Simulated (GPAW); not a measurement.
CuO in GPAW: the effect of potentials

The system is CuO.

```
Cu O
1.0
     3.42205    0.00000    0.00000
     0.00000    3.42205    0.00000
     0.00000    0.00000    4.26046
Cu O
2 2
Direct
  0.00000 0.50000 0.00000
  0.50000 0.00000 0.50000
  0.00000 0.00000 0.25000
  0.00000 0.00000 0.75000
```

Measurements of this composition are mostly on another form, of space group No. 15.

Alike in all runs:

```yaml
Program: GPAW 26.7.0
Task: single point
Functional: PBE
Basis: pw
k_mesh: 8 × 8 × 6
Occupations: fermi-dirac, width 0.05 eV
Spin: no spin polarisation
```

```csv
potentials,cutoff,pressure (GPa)
GPAW stock,800 eV,-1.6
PAW data sets made by gpaw-setup for the functional,800 eV,-1.6
JTH PAW 2.0,800 eV,-3.3
SG15 ONCV 1.2,1100 eV,?
```

Q: What does the run with potentials SG15 ONCV 1.2 give?

A: Pressure -2.6 GPa.

Caveats: the run has no spin polarisation; with this Cu data set, volumes or pressures lay over 1.5 % or 2 GPa off other programs in two to four cells of ten (some runs); the program truncates these outside data sets (some runs).

The runs don't all hold the same shells in valence.

Time and hardware: 4 timed runs behind this (PBE single point; inputs of 4 atoms) took 2.4 to 4.8 min of wall time each, on one thread of Arm Neoverse V2. The hosts were shared with other jobs, which can slow a run.
